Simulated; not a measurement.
## (Al,Y)N: orderings on the wurtzite lattice

Small ordered supercells, each relaxed with r2SCAN in a PAW code; x is the share of Y. They stand for particular orderings, not for the random alloy. No spin polarisation and no zero-point or thermal terms; whether a cell exists isn't addressed.

- YAl₃N₄ (P3m1, 8 atoms): space group P3m1 (No. 156), trigonal; conventional cell a = 3.250 Å, c = 10.619 Å, 12.14 Å³ an atom. Al has 4 N at 1.89–1.96 Å; Al has 4 N at 1.88–1.95 Å; Al has 4 N at 1.90–1.95 Å; Y has 4 N at 2.12–2.36 Å; N has 4 Al at 1.89–1.95 Å; N has 1 Al at 1.88 Å and 3 Y at 2.12 Å; N has 4 Al at 1.90–1.95 Å; N has 3 Al at 1.96 Å and 1 Y at 2.36 Å.
- YAl₃N₄ (Pm, 8 atoms): it is monoclinic, Pm (No. 6); a = 5.161 Å, b = 3.260 Å, c = 5.772 Å, β = 90.9° in the conventional setting, 12.14 Å³ an atom. Around Al lie 4 N at 1.89–2.00 Å; around Al lie 4 N at 1.85–1.99 Å; around Al lie 4 N at 1.82–1.94 Å; around Y lie 4 N at 2.13–2.31 Å; around N lie 3 Al at 1.89–1.91 Å and 1 Y at 2.22 Å; around N lie 2 Al at 1.82–1.85 Å and 2 Y at 2.13 Å; around N lie 4 Al at 1.94–1.99 Å; around N lie 3 Al at 1.97–2.00 Å and 1 Y at 2.31 Å.
- YAl₃N₄ (Cm, 8 atoms): space group Cm (No. 8), monoclinic; a = 11.844 Å, b = 3.270 Å, c = 5.734 Å, β = 118.3° in the conventional setting, 12.22 Å³ an atom. Around Al lie 4 N at 1.91–2.06 Å; around Al lie 4 N at 1.85–2.03 Å; around N lie 3 Al at 1.91 Å and 1 Y at 2.20 Å; around N lie 4 Al at 2.00–2.06 Å; around Al lie 4 N at 1.86–2.00 Å; around Y lie 4 N at 2.12–2.21 Å; around N lie 2 Al at 1.85–1.86 Å and 2 Y at 2.12 Å; around N lie 3 Al at 1.93–1.95 Å and 1 Y at 2.21 Å.
- Y₃AlN₄ (P3m1, 8 atoms): space group P3m1 (No. 156), trigonal; conventional cell a = 3.700 Å, c = 10.944 Å, 16.21 Å³ an atom. Al has 4 N at 1.84–2.17 Å; Y has 4 N at 2.23–2.30 Å; Y has 5 N at 2.20–2.74 Å; Y has 4 N at 2.23–2.31 Å; N has 1 Al at 1.84 Å and 3 Y at 2.20 Å; N has 4 Y at 2.23–2.30 Å; N has 4 Y at 2.23–2.31 Å; N has 3 Al at 2.17 Å and 2 Y at 2.31–2.74 Å.
- Y₃AlN₄ (Pm, 8 atoms): space group Pm (No. 6), monoclinic; conventional cell a = 5.091 Å, b = 3.725 Å, c = 6.610 Å, β = 90.0°, 15.67 Å³ an atom. Al is surrounded by 4 N at 1.86–2.12 Å; Y is surrounded by 5 N at 2.29–2.75 Å; Y is surrounded by 5 N at 2.19–2.75 Å; Y is surrounded by 5 N at 2.18–2.74 Å; N is surrounded by 1 Al at 1.86 Å and 3 Y at 2.18–2.19 Å; N is surrounded by 5 Y at 2.24–2.75 Å; N is surrounded by 2 Al at 2.12 Å and 3 Y at 2.35–2.75 Å; N is surrounded by 1 Al at 1.96 Å and 4 Y at 2.29–2.74 Å.
- Y₃AlN₄ (Cm, 8 atoms, coordination lost): space group Cm (No. 8), monoclinic; a = 12.102 Å, b = 3.715 Å, c = 6.704 Å, β = 123.3° in the conventional setting, 15.74 Å³ an atom. Around Al lie 4 N at 1.89–2.14 Å; around Y lie 5 N at 2.21–2.44 Å; around N lie 1 Al at 1.99 Å and 4 Y at 2.25–2.66 Å; around N lie 1 Al at 1.89 Å and 3 Y at 2.25–2.44 Å; around Y lie 5 N at 2.19–2.66 Å; around Y lie 4 N at 2.19–2.35 Å; around N lie 4 Y at 2.19–2.21 Å; around N lie 2 Al at 2.14 Å and 3 Y at 2.35–2.64 Å.

d is direct, i indirect.

| cell | x | volume (Å³/atom) | gap, PBE (eV) | gap, r2SCAN (eV) | gap, HSE06 (eV) |
| --- | --- | --- | --- | --- | --- |
| YAl₃N₄ (P3m1, 8 atoms) | 0.250 | 12.14 | 2.38 i (K → Γ) | 2.82 i (K → Γ) | 3.45 i (K → Γ) |
| YAl₃N₄ (Pm, 8 atoms) | 0.250 | 12.14 | 2.29 i (E → Γ) | 2.77 i (E → Γ) | 3.49 i (E → Γ) |
| YAl₃N₄ (Cm, 8 atoms) | 0.250 | 12.22 | 2.49 i (L₂ → Γ) | 2.99 i (L₂ → Γ) | 3.71 i (L₂ → Γ) |
| Y₃AlN₄ (P3m1, 8 atoms) | 0.750 | 16.21 | 1.63 i (L → Γ) | 2.01 i (L → Γ) | 2.63 i (L → Γ) |
| Y₃AlN₄ (Pm, 8 atoms) | 0.750 | 15.67 | 1.81 d (Γ) | 2.21 d (Γ) | 2.81 d (Γ) |
| Y₃AlN₄ (Cm, 8 atoms, coordination lost) | 0.750 | 15.74 | 1.81 i (L₂ → Γ) | 2.21 i (L₂ → Γ) | 2.82 i (L₂ → Γ) |

(1) Which of the orderings at x = 0.250 has the lowest r2SCAN energy?

(2) Which of the orderings at x = 0.750 has the lowest r2SCAN energy?

Results:

(1) YAl₃N₄ (Pm, 8 atoms); above it YAl₃N₄ (P3m1, 8 atoms) by 38, YAl₃N₄ (Cm, 8 atoms) by 47 meV an atom.

(2) Y₃AlN₄ (Pm, 8 atoms); above it Y₃AlN₄ (Cm, 8 atoms, coordination lost) by 9, Y₃AlN₄ (P3m1, 8 atoms) by 57 meV an atom.

The meshes of the hybrids are coarse, so their gaps aren't converged to the digits shown.

Wall time of the runs with 8 atoms in the input: PBE band structure (6 runs), 4.6 to 21 s each on 2 to 4 threads; r2SCAN single point (6 runs), 7.4 to 46 s each on 2 to 4 threads; r2SCAN relaxation (6 runs), 18 to 74 s each on 2 to 4 threads; PBE relaxation (6 runs), 17 to 73 s each on 2 to 4 threads; HSE06 single point (6 runs), 40 s to 1.8 min each on 2 to 4 threads, plus one NVIDIA H100 GPU for one of the runs. They ran on 2 to 4 threads of various AMD EPYC, Arm Neoverse and Intel Xeon processors, plus one NVIDIA H100 GPU for one of the runs. Launch command of the longest: `dft run input.yaml --threads 4 --pin off --max-ram 6451MiB --backend cpu --events-out ev --progress --plain --runs-dir out`. The times give a sense of scale, and aren't a controlled comparison. The hosts were shared, so the times are rough. The program was a development build.
